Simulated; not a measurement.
# Li2CdSnSe4: a short molecular-dynamics run, part 2 of 2

A trajectory of Li2CdSnSe4, a partly substituted structure with 16 atoms that was not relaxed first: 40 steps of 1 fs under a Langevin thermostat at 300 K.

DFT PBE, plane waves, PAW, scalar-relativistic, no spin polarisation.

**3. What the atoms did**

One step in 2; energies are changes from step 0; msd is the mean square displacement from the start, the centre of mass held:

```
time (fs)  T (K)  potential energy change (meV/atom)  msd Li (Å²)  msd Sn (Å²)  msd Se (Å²)  msd Cd (Å²)
      0.0    281                                 0.0        0.000        0.000        0.000        0.000
      2.0    289                                -2.6        0.000        0.000        0.000        0.000
      4.0    308                                -9.2        0.001        0.000        0.000        0.000
      6.0    383                               -19.3        0.003        0.000        0.000        0.000
      8.0    507                               -32.8        0.005        0.000        0.001        0.001
     10.0    615                               -48.0        0.008        0.001        0.001        0.001
     12.0    714                               -63.9        0.012        0.001        0.002        0.002
     14.0    830                               -79.6        0.017        0.002        0.003        0.002
     16.0    935                               -94.7        0.023        0.003        0.004        0.003
     18.0    998                              -108.4        0.030        0.005        0.005        0.004
     20.0   1034                              -120.4        0.036        0.007        0.007        0.006
     22.0   1140                              -131.0        0.043        0.009        0.009        0.007
     24.0   1133                              -140.2        0.051        0.012        0.012        0.009
     26.0   1163                              -147.5        0.060        0.015        0.014        0.011
     28.0   1116                              -153.4        0.070        0.018        0.017        0.013
     30.0   1110                              -158.2        0.080        0.021        0.020        0.015
     32.0   1141                              -162.0        0.090        0.025        0.024        0.017
     34.0   1165                              -164.9        0.101        0.030        0.027        0.020
     36.0   1132                              -167.1        0.112        0.034        0.031        0.022
     38.0   1155                              -168.6        0.124        0.039        0.035        0.025
     40.0   1097                              -169.2        0.137        0.043        0.039        0.028
```

time (fs), T (K) and a bar:
```
      0.0        281 
      2.0        289 
      3.0        298 #
      5.0        330 ##
      7.0        447 ######
      9.0        560 #########
     10.0        615 ###########
     12.0        714 ###############
     14.0        830 ###################
     16.0        935 ######################
     17.0        991 ########################
     19.0       1024 #########################
     21.0       1081 ###########################
     23.0       1131 #############################
     24.0       1133 #############################
     26.0       1163 ##############################
     28.0       1116 ############################
     30.0       1110 ############################
     31.0       1108 ############################
     33.0       1164 ##############################
     35.0       1153 ##############################
     37.0       1132 #############################
     38.0       1155 ##############################
     40.0       1097 ############################
```

Pair distribution over the second half of the run:

```
r (Å)  g Se–Li  g Sn–Se
 0.68     0.00     0.00
 0.84     0.00     0.00
 1.00     0.00     0.00
 1.16     0.00     0.00
 1.32     0.00     0.00
 1.48     0.00     0.00
 1.64     0.00     0.00
 1.80     0.00     0.00
 1.96     0.00     0.00
 2.12     0.00     0.00
 2.28     0.81     0.11
 2.44     6.00     8.80
 2.60     6.75     5.49
 2.76     2.12     1.28
 2.92     0.00     0.23
 3.08     0.00     0.00
 3.24     0.00     0.00
```

First peaks of g(r) (not always the tallest), and, where a minimum follows, the mean number of second-named atoms round a first-named one up to the next minimum:

```
 pair  peak (Å)  height  minimum (Å)  neighbours
Se–Li      2.52     7.0         2.92         2.0
Sn–Se      2.52     9.9         3.00         4.0
```

**4. Snapshots as a file**

Extended XYZ, with forces in eV/Å:

```xyz
16
Lattice="8.212 -0.067 0.048 -0.059 7.242 0.011 0.039 0.010 6.876" Properties=species:S:1:pos:R:3:forces:R:3 pbc="T T T" time_fs=7.0 T=447 dE=-0.4118
Sn    4.138    1.310    5.546    2.095   -3.161    1.221
Sn    0.084    6.083    2.504   -0.754   -0.899   -5.849
Cd    4.133    6.014    2.398    0.196    0.078   -3.085
Cd    0.039    1.295    5.595   -0.315   -0.852    0.941
Se    4.205    1.216    1.072   -0.272    0.099    1.745
Se    8.151    5.926    4.775   -0.125   -0.251    4.680
Se    4.004    6.079    4.702   -0.136   -0.246    3.255
Se    0.140    1.062    1.359   -0.530    0.783    0.008
Se    2.205    2.227    4.799   -2.912    2.638   -2.241
Se    1.948    4.817    1.376    0.066   -0.485   -0.341
Se    6.166    2.116    4.564    0.984    1.702   -1.303
Se    6.101    4.720    1.223    0.989    0.702    0.316
Li    1.899    2.389    2.217    0.633    0.182   -0.069
Li    1.804    4.600    5.447    0.562    0.315    0.365
Li    6.148    2.453    1.903    0.228   -0.422    0.194
Li    6.249    4.729    5.517   -0.709   -0.184    0.162
16
Lattice="8.212 -0.067 0.048 -0.059 7.242 0.011 0.039 0.010 6.876" Properties=species:S:1:pos:R:3:forces:R:3 pbc="T T T" time_fs=13.0 T=787 dE=-1.1482
Sn    4.155    1.294    5.546    1.110   -2.598    0.901
Sn    0.082    6.069    2.478   -0.902   -0.740   -4.378
Cd    4.122    6.023    2.367    0.146    0.120   -2.059
Cd    0.035    1.292    5.585   -0.247   -0.948    1.078
Se    4.199    1.219    1.083   -0.408    0.078    1.582
Se    8.146    5.926    4.808   -0.134   -0.304    3.263
Se    4.016    6.080    4.741   -0.089   -0.391    2.188
Se    0.150    1.076    1.363   -0.418    0.711    0.079
Se    2.176    2.239    4.784   -1.715    2.261   -1.748
Se    1.955    4.796    1.388    0.078   -0.430   -0.398
Se    6.180    2.119    4.570    0.738    1.762   -1.366
Se    6.092    4.722    1.214    1.008    0.607    0.428
Li    1.945    2.432    2.258    0.444   -0.022   -0.171
Li    1.811    4.627    5.498    0.542    0.247    0.313
Li    6.103    2.427    1.873    0.408   -0.279    0.266
Li    6.235    4.677    5.558   -0.561   -0.075    0.023
16
Lattice="8.212 -0.067 0.048 -0.059 7.242 0.011 0.039 0.010 6.876" Properties=species:S:1:pos:R:3:forces:R:3 pbc="T T T" time_fs=20.0 T=1034 dE=-1.9258
Sn    4.178    1.266    5.547    0.047   -1.797    0.520
Sn    0.075    6.043    2.436   -1.065   -0.434   -2.617
Cd    4.114    6.030    2.321    0.087    0.161   -0.962
Cd    0.035    1.287    5.577   -0.220   -1.036    1.190
Se    4.189    1.220    1.100   -0.546    0.080    1.363
Se    8.133    5.924    4.857   -0.084   -0.423    1.602
Se    4.024    6.076    4.798   -0.076   -0.586    0.997
Se    0.168    1.097    1.370   -0.330    0.536    0.142
Se    2.134    2.261    4.757   -0.289    1.809   -1.128
Se    1.964    4.768    1.396    0.117   -0.327   -0.450
Se    6.196    2.136    4.576    0.397    1.752   -1.325
Se    6.088    4.732    1.202    1.027    0.377    0.560
Li    2.012    2.487    2.296    0.264   -0.271   -0.267
Li    1.844    4.670    5.576    0.422    0.173    0.197
Li    6.076    2.376    1.863    0.600   -0.035    0.300
Li    6.178    4.650    5.588   -0.351    0.020   -0.121
16
Lattice="8.212 -0.067 0.048 -0.059 7.242 0.011 0.039 0.010 6.876" Properties=species:S:1:pos:R:3:forces:R:3 pbc="T T T" time_fs=27.0 T=1120 dE=-2.4097
Sn    4.193    1.232    5.549   -0.561   -0.905    0.316
Sn    0.065    6.013    2.389   -1.173   -0.021   -1.192
Cd    4.109    6.032    2.272    0.031    0.206   -0.201
Cd    0.038    1.278    5.578   -0.206   -1.093    1.263
Se    4.182    1.228    1.127   -0.494    0.155    1.091
Se    8.118    5.920    4.910   -0.036   -0.601    0.357
Se    4.029    6.073    4.859   -0.113   -0.857    0.092
Se    0.185    1.119    1.383   -0.267    0.309    0.166
Se    2.092    2.284    4.720    0.790    1.476   -0.672
Se    1.971    4.740    1.405    0.192   -0.202   -0.508
Se    6.215    2.152    4.581   -0.033    1.665   -1.163
Se    6.092    4.745    1.194    1.010    0.177    0.641
Li    2.107    2.523    2.286    0.127   -0.513   -0.234
Li    1.908    4.718    5.656    0.212    0.100    0.033
Li    6.095    2.351    1.893    0.592    0.033    0.255
Li    6.082    4.642    5.610   -0.072    0.071   -0.244
16
Lattice="8.212 -0.067 0.048 -0.059 7.242 0.011 0.039 0.010 6.876" Properties=species:S:1:pos:R:3:forces:R:3 pbc="T T T" time_fs=33.0 T=1164 dE=-2.6170
Sn    4.201    1.204    5.553   -0.815   -0.212    0.259
Sn    0.052    5.989    2.347   -1.160    0.284   -0.281
Cd    4.104    6.034    2.235   -0.006    0.220    0.183
Cd    0.043    1.268    5.582   -0.164   -1.086    1.266
Se    4.176    1.237    1.159   -0.308    0.228    0.795
Se    8.108    5.913    4.955   -0.048   -0.702   -0.381
Se    4.036    6.066    4.910   -0.174   -1.022   -0.426
Se    0.196    1.136    1.397   -0.226    0.151    0.135
Se    2.061    2.310    4.687    1.367    1.226   -0.359
Se    1.974    4.717    1.411    0.242   -0.133   -0.518
Se    6.230    2.168    4.582   -0.356    1.513   -0.936
Se    6.103    4.755    1.197    0.930    0.021    0.611
Li    2.192    2.524    2.262    0.010   -0.606   -0.166
Li    1.949    4.767    5.708    0.067    0.017   -0.078
Li    6.135    2.342    1.951    0.465    0.012    0.147
Li    5.999    4.624    5.615    0.176    0.090   -0.253
16
Lattice="8.212 -0.067 0.048 -0.059 7.242 0.011 0.039 0.010 6.876" Properties=species:S:1:pos:R:3:forces:R:3 pbc="T T T" time_fs=40.0 T=1097 dE=-2.7067
Sn    4.203    1.175    5.559   -0.874    0.405    0.241
Sn    0.036    5.967    2.296   -1.010    0.568    0.501
Cd    4.095    6.035    2.192   -0.024    0.222    0.454
Cd    0.044    1.254    5.593   -0.063   -0.986    1.180
Se    4.171    1.252    1.207    0.078    0.212    0.322
Se    8.099    5.904    5.000   -0.082   -0.753   -0.917
Se    4.048    6.043    4.964   -0.267   -1.001   -0.786
Se    0.214    1.153    1.419   -0.216    0.011    0.036
Se    2.035    2.340    4.645    1.683    0.933   -0.055
Se    1.979    4.696    1.417    0.287   -0.220   -0.454
Se    6.245    2.195    4.577   -0.675    1.239   -0.543
Se    6.124    4.766    1.210    0.744   -0.174    0.477
Li    2.289    2.469    2.213   -0.224   -0.425   -0.030
Li    1.978    4.825    5.765   -0.057   -0.078   -0.193
Li    6.204    2.337    2.035    0.261   -0.024   -0.046
Li    5.923    4.600    5.611    0.438    0.070   -0.186
```

**5. Outcome**

What follows sums up all 2 parts.

```
                             quantity                                      value
                               length                           40 steps of 1 fs
     temperature, first and last step                             281 and 1097 K
             temperature, second half           mean 1128 K, from 1034 to 1165 K
        potential energy, second half               -153 meV/atom from the start
mean square displacement, second half  Li 0.082, Sn 0.023, Se 0.021, Cd 0.016 Å²
```

**Reading.** Against a set 300 K the second half averages 1128 K with a spread of 30 K (in equilibrium 16 atoms would scatter by about 61 K, over a far longer run); the potential energy of that half lies 153 meV/atom under the start, so the atoms have moved to lower-lying arrangements, and the energy set free heats the cell. The farthest move is 0.46 Å, against a mean nearest distance of 2.3 Å at the start: no atom has changed site so far. 40 fs on 16 atoms is far too short and small for converged averages. The k-mesh is coarse.

Cost: the run behind this (16 atoms in its input) needed 95 s on 2 threads of AMD EPYC 9B45 (Zen 5), with a peak memory of 1.3 GiB. The command was `dft run input.yaml --threads 2 --pin off --max-ram 2560MiB --backend cpu --events-out ev --progress --plain --runs-dir out`. The host was shared, and the program was a development build.
